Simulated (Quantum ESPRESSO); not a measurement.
# CaO (Lime): phonons by linear response, part 4 of 5

Wanted: phonon bands, density of states and zone-centre response of CaO (Lime).

Quantum ESPRESSO 7.5; DFT LDA, scalar-relativistic, plane waves, PseudoDojo norm-conserving pseudopotentials.

So far. Step 12 (The LO-TO splitting (1 0 0)): The field moves one mode, from 291 to 571 cm⁻¹; the others stay. Step 14 (A changed mass): The top of the path falls from 571 to 458 cm⁻¹, a ratio of 0.80; a mode of that atom alone would give 0.71.

## 16. Linear response at Γ, volume × 0.97

ph.in

```
phonons
&inputph
   prefix = 'x'
   outdir = './tmp'
   fildyn = 's.dyn'
   tr2_ph = 1.0d-18
   epsil = .true.
/
0.000000000000 0.000000000000 0.000000000000
```

Command:

```
> OMP_NUM_THREADS=1 mpirun -n 4 ph.x -nk 4 -in ph.in > ph.out
```

The program printed:

```text
[banners, grids, parts of the stress and lines that vanish by symmetry left out]
[banner, memory and clock lines left out]
Program PHONON v.7.5

     ./tmp/x.save/

     IMPORTANT: XC functional enforced from input :
     Exchange-correlation= PW
                           (   1   4   0   0   0   0   0)
     Any further DFT definition will be discarded
     Please, verify this is what you really want

     G-vector sticks info

     Reading collected, re-writing distributed wavefunctions in ./tmp/

     Number and degeneracy of irreps per q-point
       N         xq(1)         xq(2)         xq(3)   N irreps
       1   0.000000000   0.000000000   0.000000000       2
        3   3

     Calculation of q =    0.0000000   0.0000000   0.0000000

     phonons

     bravais-lattice index     =            2
     lattice parameter (alat)  =       8.7997  a.u.
     unit-cell volume          =     170.3513 (a.u.)^3
     number of atoms/cell      =            2
     number of atomic types    =            2
     kinetic-energy cut-off    =      92.0000  Ry
     charge density cut-off    =     368.0000  Ry
     convergence threshold     =      1.0E-18
     beta                      =       0.7000
     number of iterations used =            4
     Exchange-correlation= PW
                           (   1   4   0   0   0   0   0)

     celldm(1)=    8.79971  celldm(2)=    0.00000  celldm(3)=    0.00000
     celldm(4)=    0.00000  celldm(5)=    0.00000  celldm(6)=    0.00000

     crystal axes: (cart. coord. in units of alat)
               a(1) = ( -0.5000  0.0000  0.5000 )
               a(2) = (  0.0000  0.5000  0.5000 )
               a(3) = ( -0.5000  0.5000  0.0000 )

     reciprocal axes: (cart. coord. in units 2 pi/alat)
               b(1) = ( -1.0000 -1.0000  1.0000 )
               b(2) = (  1.0000  1.0000  1.0000 )
               b(3) = ( -1.0000  1.0000 -1.0000 )

     Atoms inside the unit cell:

     Cartesian axes

     site n.  atom      mass           positions (alat units)
        1  Ca     40.0780   tau(    1) = (    0.00000    0.00000    0.00000  )
        2  O      15.9990   tau(    2) = (   -0.50000    0.50000    0.50000  )

     Computing dynamical matrix for
                    q = (   0.0000000   0.0000000   0.0000000 )

     49 Sym.Ops. (with q -> -q+G )

     G cutoff =  721.8134  (  20179 G-vectors)     FFT grid: ( 40, 40, 40)
     number of k points=    29
                       cart. coord. in units 2pi/alat
        k(    1) = (   0.0000000   0.0000000   0.0000000), wk =   0.0039062
        k(    2) = (  -0.1250000   0.1250000  -0.1250000), wk =   0.0312500
        k(    3) = (  -0.2500000   0.2500000  -0.2500000), wk =   0.0312500
        [... further k-points left out ...]

     PseudoPot. # 1 for Ca read from file:
     ./pseudo/Ca.upf
     Pseudo is Norm-conserving + core correction, Zval = 10.0
     Using radial grid of 1724 points,  6 beta functions with:
                l(1) =   0
                l(2) =   0
                l(3) =   1
                l(4) =   1
                l(5) =   2
                l(6) =   2

     PseudoPot. # 2 for O  read from file:
     ./pseudo/O.upf
     Pseudo is Norm-conserving + core correction, Zval =  6.0
     Using radial grid of  926 points,  5 beta functions with:
                l(1) =   0
                l(2) =   0
                l(3) =   1
                l(4) =   1
                l(5) =   2

     Mode symmetry, O_h (m-3m)  point group:

     Electric field:
     Dielectric constant
     Born effective charges as d Force / d E

     Atomic displacements:
     There are    2 irreducible representations

     Representation     1      3 modes -  To be done

     Representation     2      3 modes -  To be done

     Alpha used in Ewald sum =   2.8000

     Electric Fields Calculation

      iter #   1   av.it.:   6.6
      thresh= 1.000E-02 alpha_mix =  0.700 |ddv_scf|^2 =  1.850E-08

      iter #   2   av.it.:  12.7
      thresh= 1.360E-05 alpha_mix =  0.700 |ddv_scf|^2 =  2.012E-09

      iter #   3   av.it.:  12.5
      thresh= 4.485E-06 alpha_mix =  0.700 |ddv_scf|^2 =  5.237E-11

      iter #   4   av.it.:  12.5
      thresh= 7.236E-07 alpha_mix =  0.700 |ddv_scf|^2 =  1.175E-12

      iter #   5   av.it.:  12.3
      thresh= 1.084E-07 alpha_mix =  0.700 |ddv_scf|^2 =  3.015E-14

      iter #   6   av.it.:  12.2
      thresh= 1.736E-08 alpha_mix =  0.700 |ddv_scf|^2 =  1.066E-16

      iter #   7   av.it.:  12.2
      thresh= 1.032E-09 alpha_mix =  0.700 |ddv_scf|^2 =  5.993E-18

      iter #   8   av.it.:  12.4
      thresh= 2.448E-10 alpha_mix =  0.700 |ddv_scf|^2 =  1.189E-20

     End of electric fields calculation

          Dielectric constant in cartesian axis

          (       3.892646708       0.000000000       0.000000000 )
          (      -0.000000000       3.892646708      -0.000000000 )
          (       0.000000000      -0.000000000       3.892646708 )

          Effective charges (d Force / dE) in cartesian axis without acoustic sum rule applied (asr)

           atom    1  Ca    Mean Z*:        2.39247
      Ex  (        2.39247        0.00000        0.00000 )
      Ey  (        0.00000        2.39247        0.00000 )
      Ez  (        0.00000       -0.00000        2.39247 )
           atom    2  O     Mean Z*:       -2.39236
      Ex  (       -2.39236        0.00000       -0.00000 )
      Ey  (        0.00000       -2.39236        0.00000 )
      Ez  (       -0.00000        0.00000       -2.39236 )

          Effective charges Sum: Mean:        0.00010
              0.00010        0.00000        0.00000
              0.00000        0.00010        0.00000
              0.00000        0.00000        0.00010

          Effective charges (d Force / dE) in cartesian axis with asr applied:
           atom    1  Ca    Mean Z*:        2.39242
      E*x (        2.39242        0.00000        0.00000 )
      E*y (       -0.00000        2.39242       -0.00000 )
      E*z (        0.00000       -0.00000        2.39242 )
           atom    2  O     Mean Z*:       -2.39242
      E*x (       -2.39242       -0.00000       -0.00000 )
      E*y (        0.00000       -2.39242        0.00000 )
      E*z (       -0.00000        0.00000       -2.39242 )

     Representation #   1 modes #   1   2   3

     Self-consistent Calculation

      iter #   1   av.it.:   7.5
      thresh= 1.000E-02 alpha_mix =  0.700 |ddv_scf|^2 =  7.726E-07

      iter #   2   av.it.:  12.6
      thresh= 8.790E-05 alpha_mix =  0.700 |ddv_scf|^2 =  1.647E-08

      iter #   3   av.it.:  13.0
      thresh= 1.283E-05 alpha_mix =  0.700 |ddv_scf|^2 =  7.145E-10

      iter #   4   av.it.:  12.8
      thresh= 2.673E-06 alpha_mix =  0.700 |ddv_scf|^2 =  1.350E-11

      iter #   5   av.it.:  12.9
      thresh= 3.675E-07 alpha_mix =  0.700 |ddv_scf|^2 =  2.042E-13

      iter #   6   av.it.:  12.6
      thresh= 4.519E-08 alpha_mix =  0.700 |ddv_scf|^2 =  4.915E-16

[...]
End of self-consistent calculation

     Convergence has been achieved

     Representation #   2 modes #   4   5   6

     Self-consistent Calculation

[...]
iter #   2   av.it.:  12.8
      thresh= 1.191E-04 alpha_mix =  0.700 |ddv_scf|^2 =  1.725E-07

      iter #   3   av.it.:  12.6
      thresh= 4.153E-05 alpha_mix =  0.700 |ddv_scf|^2 =  1.441E-09

      iter #   4   av.it.:  12.4
      thresh= 3.796E-06 alpha_mix =  0.700 |ddv_scf|^2 =  3.987E-12

      iter #   5   av.it.:  12.6
      thresh= 1.997E-07 alpha_mix =  0.700 |ddv_scf|^2 =  2.126E-14

      iter #   6   av.it.:  12.4
      thresh= 1.458E-08 alpha_mix =  0.700 |ddv_scf|^2 =  1.937E-16

      iter #   7   av.it.:  13.1
      thresh= 1.392E-09 alpha_mix =  0.700 |ddv_scf|^2 =  1.630E-18

      iter #   8   av.it.:  12.8
      thresh= 1.277E-10 alpha_mix =  0.700 |ddv_scf|^2 =  5.323E-20

     End of self-consistent calculation

     Convergence has been achieved

     Number of q in the star =    1
     List of q in the star:
          1   0.000000000   0.000000000   0.000000000

          Dielectric constant in cartesian axis

          (       3.892646708       0.000000000       0.000000000 )
          (      -0.000000000       3.892646708      -0.000000000 )
          (       0.000000000      -0.000000000       3.892646708 )

          Effective charges (d Force / dE) in cartesian axis without acoustic sum rule applied (asr)

           atom    1  Ca    Mean Z*:        2.39247
      Ex  (        2.39247        0.00000        0.00000 )
      Ey  (        0.00000        2.39247        0.00000 )
      Ez  (        0.00000       -0.00000        2.39247 )
           atom    2  O     Mean Z*:       -2.39236
      Ex  (       -2.39236        0.00000       -0.00000 )
      Ey  (        0.00000       -2.39236        0.00000 )
      Ez  (       -0.00000        0.00000       -2.39236 )

          Effective charges Sum: Mean:        0.00010
              0.00010        0.00000        0.00000
              0.00000        0.00010        0.00000
              0.00000        0.00000        0.00010

          Effective charges (d Force / dE) in cartesian axis with asr applied:
           atom    1  Ca    Mean Z*:        2.39242
      E*x (        2.39242        0.00000        0.00000 )
      E*y (       -0.00000        2.39242       -0.00000 )
      E*z (        0.00000       -0.00000        2.39242 )
           atom    2  O     Mean Z*:       -2.39242
      E*x (       -2.39242       -0.00000       -0.00000 )
      E*y (        0.00000       -2.39242        0.00000 )
      E*z (       -0.00000        0.00000       -2.39242 )

     Diagonalizing the dynamical matrix

     q = (    0.000000000   0.000000000   0.000000000 )

 **************************************************************************
     freq (    1) =       0.011197 [THz] =       0.373499 [cm-1]
     freq (    2) =       0.011197 [THz] =       0.373499 [cm-1]
     freq (    3) =       0.011197 [THz] =       0.373499 [cm-1]
     freq (    4) =       9.392290 [THz] =     313.293067 [cm-1]
     freq (    5) =       9.392290 [THz] =     313.293067 [cm-1]
     freq (    6) =       9.392290 [THz] =     313.293067 [cm-1]
 **************************************************************************

     Mode symmetry, O_h (m-3m)  point group:

     freq (   1-   3) =          0.4  [cm-1]   --> T_1u G_15  G_4- I
     freq (   4-   6) =        313.3  [cm-1]   --> T_1u G_15  G_4- I
```

It took 65 s on 4 MPI ranks of Arm Neoverse V2, shared host.

Read from the output:

- miss of the charge sum rule: 1.10e-4 e
- largest acoustic frequency at the zone centre before the sum rule: 0.37 cm⁻¹
- highest optical zone-centre mode (no LO-TO term): 313.3 cm⁻¹
- lowest optical zone-centre mode: 313.3 cm⁻¹
- mean high-frequency dielectric constant: 3.893
- largest Born charge in size (third of the trace): 2.393 e

Born charge (rows field, columns displacement), before the sum rule (e), principal values of the symmetric part by kind of site:

| atom | atoms with these values | low | middle | high | mean |
| --- | --- | --- | --- | --- | --- |
| Ca1 | 1 | 2.39 | 2.39 | 2.39 | 2.39 |
| O2 | 1 | -2.39 | -2.39 | -2.39 | -2.39 |

In full for O2:

```
-2.39  0.00  0.00
 0.00 -2.39  0.00
 0.00  0.00 -2.39
```

High-frequency dielectric tensor:

```
3.89 0.00 0.00
0.00 3.89 0.00
0.00 0.00 3.89
```

The highest optical mode without the LO-TO term lies at 313.3 cm⁻¹.

## 17. Ground state, volume × 1.03

scf.in

```
&control
   calculation = 'scf'
   prefix = 'x'
   outdir = './tmp'
   pseudo_dir = './pseudo'
   tprnfor = .true.
   tstress = .true.
/
&system
   ibrav = 2
   celldm(1) = 8.97753149
   nat = 2
   ntyp = 2
   ecutwfc = 92.0
   occupations = 'fixed'
   nbnd = 10
/
&electrons
   conv_thr = 1.0d-12
   mixing_beta = 0.7
   electron_maxstep = 100
/
ATOMIC_SPECIES
 Ca     40.0780  Ca.upf
 O      15.9990  O.upf
ATOMIC_POSITIONS crystal
 Ca     0.000000000   0.000000000   0.000000000
 O      0.500000000   0.500000000   0.500000000
K_POINTS automatic
 8 8 8 0 0 0
```

Command:

```
> OMP_NUM_THREADS=1 mpirun -n 4 pw.x -nk 4 -in scf.in > scf.out
```

The program printed:

```text
[banners, grids, parts of the stress and lines that vanish by symmetry left out]
[banner, memory and clock lines left out]
Program PWSCF v.7.5

[...]
kinetic-energy cutoff     =      92.0000  Ry
     charge density cutoff     =     368.0000  Ry
     scf convergence threshold =      1.0E-12
[...]
Exchange-correlation= SLA  PW   NOGX NOGC
                           (   1   4   0   0   0   0   0)
[...]
48 Sym. Ops., with inversion, found
[...]
number of k points=    29
[...]
End of self-consistent calculation
[...]
highest occupied, lowest unoccupied level (ev):     7.7791   11.2533
!    total energy              =    -110.66664573 Ry
[...]
convergence has been achieved in  16 iterations
[...]
atom    1 type  1   force =     0.00000000    0.00000000    0.00000000
     atom    2 type  2   force =     0.00000000    0.00000000    0.00000000
     Total force =     0.000000     Total SCF correction =     0.000000
[...]
total   stress  (Ry/bohr**3)                   (kbar)     P=      -35.77
[...]
XML data file, charge density, pseudopotentials, collected wavefunctions
```

The job ended after 5.4 s (4 MPI ranks).

This step gave:

```
volume per atom   : 13.40 Å³
pressure          : -3.577 GPa
gap on the k-mesh : 3.474 eV
```

[end of part 4 of 5]

[Host names and launcher messages were left out of these logs when they were recorded.]

[Logs are printed without paths, hosts, clocks, repeated set-up lines and the standing remarks that a program may print on its own settings, such as how far it seeks lower states.]

[Hosts, paths, dates, database ids (printed as entryN), source tags and the programs' standing remarks are cut or masked in the printed files.]
